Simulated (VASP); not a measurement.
# SnS2 (R3m) in VASP: settings compared

One crystal, SnS2, is run at these levels: PBE, HSE06; tasks: single point.

All numbers are computed with VASP 6.6.1; they aren't measurements. Logs are shortened: lines on timing, memory, paths and dates and some standing lists are left out, and cuts for length are marked.

### 1 The structure

It takes space group R3m (No. 160, trigonal). The conventional cell has a = 3.579 Å, b = 3.579 Å, c = 18.243 Å, α = 90.00°, β = 90.00°, γ = 120.00°. Sn (site symmetry 3m) has 6 S at 2.61 Å as nearest neighbours. S (site symmetry 3m) is surrounded by 3 Sn at 2.61 Å. S (site symmetry 3m) is surrounded by 3 Sn at 2.61 Å.

The cell was built by a generator and needn't be a form met in nature.

### 2 Single point, PBE

Input file INCAR:

```
SYSTEM = SnS2
PREC = Accurate ; ENCUT = 520
EDIFF = 1E-6 ; ISMEAR = 0
SIGMA = 0.01 ; LREAL = .FALSE.
LASPH = .TRUE. ; NELM = 100
ALGO = Normal ; ISIF = 2
LWAVE = .FALSE. ; LCHARG = .TRUE.
GGA = PE ; LELF = .TRUE.
LVHAR = .TRUE. ; NBANDS = 20
```

Input file KPOINTS:

```
Automatic mesh
0
G
  6 6 6
  0 0 0
```

Input file POSCAR:

```
SnS2
1.0
    1.7895413988      1.0331922083      6.0811431723
   -1.7895413988      1.0331922083      6.0811431723
    0.0000000000     -2.0663844167      6.0811431723
Sn S
1 2
Direct
    0.0000016245      0.0000016245      0.0000016245
    0.4211326501      0.4211326501      0.4211326501
    0.2455323921      0.2455323921      0.2455323921
```

Potentials or basis: VASP PAW PBE potentials, release 64 (Sn_d, S).

Started as:

```
cat potpaw_PBE.64/Sn_d/POTCAR potpaw_PBE.64/S/POTCAR > POTCAR
mpirun -np 1 vasp_std > vasp.out
```

OUTCAR:

```text
SYSTEM = SnS2
   PREC = Accurate
   ENCUT = 520
   EDIFF = 1E-6
   ISMEAR = 0
   LREAL = .FALSE.
   LASPH = .TRUE.
   NELM = 100
   ISIF = 2
   GGA = PE

 ion  position               nearest neighbor table
   1  0.000  0.000  0.000-   2 2.61   2 2.61   2 2.61   3 2.61   3 2.61   3 2.61
   2  0.421  0.421  0.421-   1 2.61   1 2.61   1 2.61
   3  0.246  0.246  0.246-   1 2.61   1 2.61   1 2.61

  LATTYP: Found a trigonal (rhomboedric) cell.
 ALAT       =     6.4226355057
 COS(alpha) =     0.8447302180

  Lattice vectors:

 A1 = (   1.7895413988,   1.0331922083,   6.0811431723)
 A2 = (  -1.7895413988,   1.0331922083,   6.0811431723)
 A3 = (   0.0000000000,  -2.0663844167,   6.0811431723)

Analysis of symmetry for initial positions (statically):
=====================================================================
 Subroutine PRICEL returns:
 Original cell was already a primitive cell.

 Routine SETGRP: Setting up the symmetry group for a
 trigonal (rhombohedral) supercell.

 Subroutine GETGRP returns: Found  6 space group operations
 (whereof  6 operations were pure point group operations)
 out of a pool of 12 trial point group operations.

The static configuration has the point symmetry C_3v.

Analysis of symmetry for dynamics (positions and initial velocities):
=====================================================================
 Subroutine PRICEL returns:
 Original cell was already a primitive cell.

 Routine SETGRP: Setting up the symmetry group for a
 trigonal (rhombohedral) supercell.

 Subroutine GETGRP returns: Found  6 space group operations
 (whereof  6 operations were pure point group operations)
 out of a pool of 12 trial point group operations.

The dynamic configuration has the point symmetry C_3v.

 Subroutine INISYM returns: Found  6 space group operations
 (whereof  6 operations are pure point group operations),
 and found     1 'primitive' translations

----------------------------------------------------------------------------------------

                                     Primitive cell

  volume of cell :      67.4620

  direct lattice vectors                    reciprocal lattice vectors
     1.789541399  1.033192208  6.081143172     0.279401192  0.161312353  0.054814255
    -1.789541399  1.033192208  6.081143172    -0.279401192  0.161312353  0.054814255
     0.000000000 -2.066384417  6.081143172     0.000000000 -0.322624707  0.054814255

  length of vectors
     6.422635506  6.422635506  6.422635506     0.327248077  0.327248077  0.327248077

  position of ions in fractional coordinates (direct lattice)
     0.000001625  0.000001625  0.000001625
     0.421132650  0.421132650  0.421132650
     0.245532392  0.245532392  0.245532392

  ion indices of the primitive-cell ions
   primitive index   ion index
                 1           1
                 2           2
                 3           3

----------------------------------------------------------------------------------------

 KPOINTS: Automatic mesh

Automatic generation of k-mesh.
 Grid dimensions read from file:
 generate k-points for:    6    6    6

 Generating k-lattice:

  Cartesian coordinates                     Fractional coordinates (reciprocal lattice)
     0.046566865  0.026885392  0.009135709     0.166666667 -0.000000000  0.000000000
    -0.046566865  0.026885392  0.009135709    -0.000000000  0.166666667  0.000000000
     0.000000000 -0.053770784  0.009135709     0.000000000  0.000000000  0.166666667

  Length of vectors
     0.054541346  0.054541346  0.054541346

  Shift w.r.t. Gamma in fractional coordinates (k-lattice)
     0.000000000  0.000000000  0.000000000

 Subroutine IBZKPT returns following result:
 ===========================================

 Found     32 irreducible k-points:

 Following reciprocal coordinates:
            Coordinates               Weight
  0.000000  0.000000  0.000000      1.000000
  0.166667 -0.000000 -0.000000      6.000000
  0.333333 -0.000000 -0.000000      6.000000
  0.500000  0.000000  0.000000      3.000000
  0.166667  0.166667 -0.000000      6.000000
  0.333333  0.166667 -0.000000     12.000000
[... 16 lines left out ...]
  0.500000  0.500000  0.166667      6.000000
 -0.333333  0.500000  0.166667     12.000000
 [... further k-points ...]
   k-points           NKPTS =     32   k-points in BZ     NKDIM =     32   number of bands    NBANDS=     20
   number of dos      NEDOS =    301   number of ions     NIONS =      3
   total plane-waves  NPLWV = 110592
   dimension x,y,z NGX =    48 NGY =   48 NGZ =   48
   dimension x,y,z NGXF=    96 NGYF=   96 NGZF=   96
   ions per type =               1   2
   NGX,Y,Z   is equivalent  to a cutoff of  12.42, 12.42, 12.42 a.u.
   NGXF,Y,Z  is equivalent  to a cutoff of  24.85, 24.85, 24.85 a.u.
 SYSTEM =  SnS2
   PREC   = accura    normal or accurate (medium, high low for compatibility)
   ISTART =      0    job   : 0-new  1-cont  2-samecut
   ICHARG =      2    charge: 1-file 2-atom 10-const
   ISPIN  =      1    spin polarized calculation?
   LNONCOLLINEAR =      F non collinear calculations
   LSORBIT =      F    spin-orbit coupling
   LASPH  =      T    aspherical Exc in radial PAW
   ENCUT  =  520.0 eV  38.22 Ry    6.18 a.u.  11.94 11.94 11.94*2*pi/ulx,y,z
   NELM   =    100;   NELMIN=  2; NELMDL= -5     # of ELM steps
   EDIFF  = 0.1E-05   stopping-criterion for ELM
   LREAL  =      F    real-space projection
   EDIFFG = 0.1E-04   stopping-criterion for IOM
   NSW    =      0    number of steps for IOM
   IBRION =     -1    ionic relax: 0-MD 1-quasi-New 2-CG
   NFREE  =      0    steps in history (QN), initial steepest desc. (CG)
   ISIF   =      2    stress and relaxation
   ISYM   =      2    0-nonsym 1-usesym 2-fastsym
   POTIM  = 0.5000    time-step for ionic-motion
   TEBEG  =    0.0;   TEEND  =   0.0 temperature during run
   PSTRESS=    0.0 pullay stress
   NELECT =      26.0000    total number of electrons
   NUPDOWN=      -1.0000    fix difference up-down
   EMIN   =  10.00;   EMAX   =-10.00  energy-range for DOS
   EFERMI =   0.00;   METHOD = LEGACY
   ISMEAR =     0;   SIGMA  =   0.01  broadening in eV -4-tet -1-fermi 0-gaus
   EFERMI_NEDOS =   21; number of points for ismear=-14 and -15
   IALGO  =     38    algorithm
   IMIX   =      4    mixing-type and parameters
     AMIX     =   0.40;   BMIX     =  1.00
     AMIX_MAG =   1.60;   BMIX_MAG =  1.00
  volume/ion in A,a.u.               =      22.49       151.75
  Fermi-wavevector in a.u.,A,eV,Ry     =   1.191369  2.251360 19.311555  1.419359
  Thomas-Fermi vector in A             =   2.327432
   LORBIT       =      0    0 simple, 1 ext, 2 COOP (PROOUT), +10 PAW based schemes
   GGA     = PE    functional components
   LHFCALC =     F    Hartree Fock is set to
   AEXX    =    0.0000 exact exchange contribution
   IVDW    =     0    specifies the selected vdW correction
   LEPSILON=     F    determine dielectric tensor
   LRPA    =     F    only Hartree local field effects (RPA)
 non-spin polarized calculation
 Gauss-broadening in eV      SIGMA  =   0.01
  energy-cutoff  :      520.00
  volume of cell :       67.46
 maximum number of plane-waves:      1840
   NGX = 23   NGY = 23   NGZ = 23

 number of electron      26.0000005 magnetization

 Free energy of the ion-electron system (eV)
  ---------------------------------------------------
  ext. energy  EPLUGINS =         0.00000000
  ---------------------------------------------------
  free energy    TOTEN  =       -12.32199586 eV

  energy without entropy =      -12.32199586  energy(sigma->0) =      -12.32199586

 E-fermi :   5.4428     XC(G=0):  -9.7156

 val. band max:        5.3340307207   @ k =  -0.1667   0.1667   0.0000
 cond. band min:       5.9022132730   @ k =  -0.3333   0.1667   0.1667
 fundamental gap:      0.5681825523
 Fermi energy:         5.4427934274

 k-point     1 :       0.0000    0.0000    0.0000
  band No.  band energies     occupation
      1     -16.2771      2.00000
      2     -16.2771      2.00000
      3     -16.1839      2.00000
      4     -16.1631      2.00000
      5     -16.1631      2.00000
      6      -8.9036      2.00000
[... 12 lines left out ...]
     19      14.8361      0.00000
     20      14.8361      0.00000

 k-point     2 :       0.1667   -0.0000   -0.0000
  band No.  band energies     occupation
      1     -16.2848      2.00000
      2     -16.2545      2.00000
      3     -16.1837      2.00000
      4     -16.1698      2.00000
      5     -16.1669      2.00000
      6      -8.5830      2.00000
[... 12 lines left out ...]
     19      13.5650      0.00000
     20      14.2309      0.00000

 k-point     3 :       0.3333   -0.0000   -0.0000
  band No.  band energies     occupation
      1     -16.3028      2.00000
      2     -16.2237      2.00000
      3     -16.2088      2.00000
      4     -16.1743      2.00000
      5     -16.1398      2.00000
      6      -7.7565      2.00000
[... 12 lines left out ...]
     19      14.2237      0.00000
     20      15.2191      0.00000

 k-point     4 :       0.5000    0.0000    0.0000
  band No.  band energies     occupation
      1     -16.3125      2.00000
      2     -16.2432      2.00000
      3     -16.1857      2.00000
      4     -16.1781      2.00000
      5     -16.1245      2.00000
      6      -7.1592      2.00000
[... 12 lines left out ...]
     19      14.8677      0.00000
     20      15.8911      0.00000

 k-point     5 :       0.1667    0.1667   -0.0000
  band No.  band energies     occupation
      1     -16.2848      2.00000
      2     -16.2545      2.00000
      3     -16.1837      2.00000
      4     -16.1698      2.00000
      5     -16.1669      2.00000
      6      -8.5681      2.00000
[... 12 lines left out ...]
     19      13.8969      0.00000
     20      14.3646      0.00000
[... 353 lines left out ...]
      6      -7.1103      2.00000
[... 12 lines left out ...]
     19      14.3032      0.00000
     20      14.7866      0.00000

 k-point    22 :      -0.1667    0.3333    0.1667
  band No.  band energies     occupation
      1     -16.2898      2.00000
      2     -16.2349      2.00000
      3     -16.2062      2.00000
      4     -16.1865      2.00000
      5     -16.1274      2.00000
      6      -7.1791      2.00000
[... 12 lines left out ...]
     19      13.9760      0.00000
     20      15.7848      0.00000

 k-point    23 :       0.5000    0.5000    0.1667
  band No.  band energies     occupation
      1     -16.3028      2.00000
      2     -16.2239      2.00000
      3     -16.2088      2.00000
      4     -16.1743      2.00000
      5     -16.1397      2.00000
      6      -7.6163      2.00000
[... 12 lines left out ...]
     19      13.7640      0.00000
     20      15.4576      0.00000

 k-point    24 :      -0.3333    0.5000    0.1667
  band No.  band energies     occupation
      1     -16.2898      2.00000
      2     -16.2350      2.00000
      3     -16.2062      2.00000
      4     -16.1865      2.00000
      5     -16.1274      2.00000
      6      -7.0827      2.00000
[... 12 lines left out ...]
     19      13.6794      0.00000
     20      15.0665      0.00000

 [... further k-points ...]

------------------------ aborting loop because EDIFF is reached ----------------------------------------

  FORCE on cell =-STRESS in cart. coord.  units (eV):
  Direction    XX          YY          ZZ          XY          YZ          ZX
  --------------------------------------------------------------------------------------
  -------------------------------------------------------------------------------------
  Total        1.2082469      1.2082469      1.1961375      0.0000000     -0.0000000      0.0000000
  in kB       28.6950455     28.6950455     28.4074558      0.0000000     -0.0000000      0.0000000
  external PRESSURE =      28.5991823 kB  Pullay stress =       0.0000000 kB

 VOLUME and BASIS-vectors are now :
 -----------------------------------------------------------------------------
  energy-cutoff  :      520.00
  volume of cell :       67.46
      direct lattice vectors                 reciprocal lattice vectors
     1.789541399  1.033192208  6.081143172     0.279401192  0.161312353  0.054814255
    -1.789541399  1.033192208  6.081143172    -0.279401192  0.161312353  0.054814255
     0.000000000 -2.066384417  6.081143172     0.000000000 -0.322624707  0.054814255

 POSITION                                       TOTAL-FORCE (eV/Angst)
 -----------------------------------------------------------------------------------
      0.00000     -0.00000      0.00003         0.000000      0.000000     -0.002116
      0.00000     -0.00000      7.68290         0.000000     -0.000000      0.208111
      0.00000     -0.00000      4.47935         0.000000      0.000000     -0.205995
 -----------------------------------------------------------------------------------
    total drift:                               -0.000000      0.000000      0.000026

  FREE ENERGIE OF THE ION-ELECTRON SYSTEM (eV)
  ---------------------------------------------------
  free  energy   TOTEN  =       -12.3219958640 eV

  energy  without entropy=      -12.3219958640  energy(sigma->0) =      -12.32199586
```

It took 46 s on 1 thread of Intel Xeon 6975P-C (Granite Rapids), shared host; peak memory 0.32 GiB.

What came out:

```
Free energy            : -12.3220 eV
Pressure               : 2.9 GPa
Largest force          : 0.208 eV/Å
Band gap on the k mesh : 0.57 eV, indirect (least direct gap 0.89 eV)
```

Forces in eV/Å, atoms in the order of the input:
```
Sn   0.000  0.000 -0.002
S    0.000  0.000  0.208
S    0.000  0.000 -0.206
```

Levels at points of the mesh, in eV from the valence-band top:
```
           k point  band 10  band 11  band 12  band 13  band 14  band 15  band 16  band 17
(0.00, 0.00, 0.00)    -0.94    -0.63    -0.32    -0.32     0.57     4.86     4.96     4.96
(0.50, 0.00, 0.00)    -3.85    -2.42    -1.06    -0.63     0.73     2.43     4.70     5.96
(0.50, 0.50, 0.00)    -3.64    -2.61    -1.08    -0.68     1.05     2.85     4.68     5.22
(0.50, 0.50, 0.50)    -1.07    -1.07    -0.13    -0.13     1.67     4.53     4.88     4.88
```

Caveat: spin-orbit coupling is left out, which moves the levels of the heavy elements.

### 3 Single point, HSE06

POSCAR is that of step 2.

Input file INCAR.step1:

```
PREC = Accurate ; ENCUT = 520
EDIFF = 1E-5 ; ISMEAR = 0
SIGMA = 0.01 ; LREAL = False
LASPH = True ; NELM = 100
ALGO = Normal ; ISIF = 2
LWAVE = True ; GGA = PE
NBANDS = 20
```

Input file INCAR.step2:

```
PREC = Accurate ; ENCUT = 520
EDIFF = 1E-6 ; ISMEAR = 0
SIGMA = 0.01 ; LREAL = False
LASPH = True ; NELM = 100
ALGO = Normal ; ISIF = 2
LWAVE = False ; LCHARG = True
GGA = PE ; LHFCALC = True
HFSCREEN = 0.2079 ; PRECFOCK = Normal
LELF = True ; LVHAR = True
ISTART = 1 ; NBANDS = 20
```

Input file KPOINTS:

```
regular mesh
0
Gamma
  4 4 4
```

Potentials or basis: VASP PAW PBE potentials, release 64 (Sn_d, S).

Started as:

```
cat potpaw_PBE.64/Sn_d/POTCAR potpaw_PBE.64/S/POTCAR > POTCAR
cp INCAR.step1 INCAR
mpirun -np 1 vasp_std > vasp.out
cp INCAR.step2 INCAR
mpirun -np 1 vasp_std > vasp.out
```

Wall time 45 min (1 thread of Intel Xeon 6975P-C (Granite Rapids), shared host); peak memory 0.42 GiB.

The run converged. Its results:

```
Free energy            : -15.1222 eV
Pressure               : -0.1 GPa
Largest force          : 0.329 eV/Å
Band gap on the k mesh : 1.46 eV, indirect (least direct gap 1.67 eV)
```

Forces on the atoms (eV/Å):
```
Sn   0.000  0.000  0.001
S    0.000  0.000 -0.329
S    0.000  0.000  0.328
```

Stress tensor (GPa, compression positive):
```
 0.22  0.00  0.00
 0.00  0.22  0.00
 0.00  0.00 -0.84
```

Levels at points of the mesh, in eV from the valence-band top:
```
           k point  band 10  band 11  band 12  band 13  band 14  band 15  band 16  band 17
(0.00, 0.00, 0.00)    -0.91    -0.61    -0.20    -0.20     1.47     5.98     6.07     6.07
(0.50, 0.00, 0.00)    -4.08    -2.53    -1.02    -0.48     1.49     3.31     5.76     7.22
(0.50, 0.50, 0.00)    -3.84    -2.74    -1.06    -0.60     1.92     3.77     5.75     6.39
(0.50, 0.50, 0.50)    -1.05    -1.05     0.00     0.00     2.63     5.63     5.97     5.97
```

Caveat: the k mesh is coarse (spacing up to 0.51 Å⁻¹), so the values aren't converged, least of all with exact exchange; the PAW data sets were made with another functional, which shifts forces and pressure a little; spin-orbit coupling is left out, which moves the levels of the heavy elements.
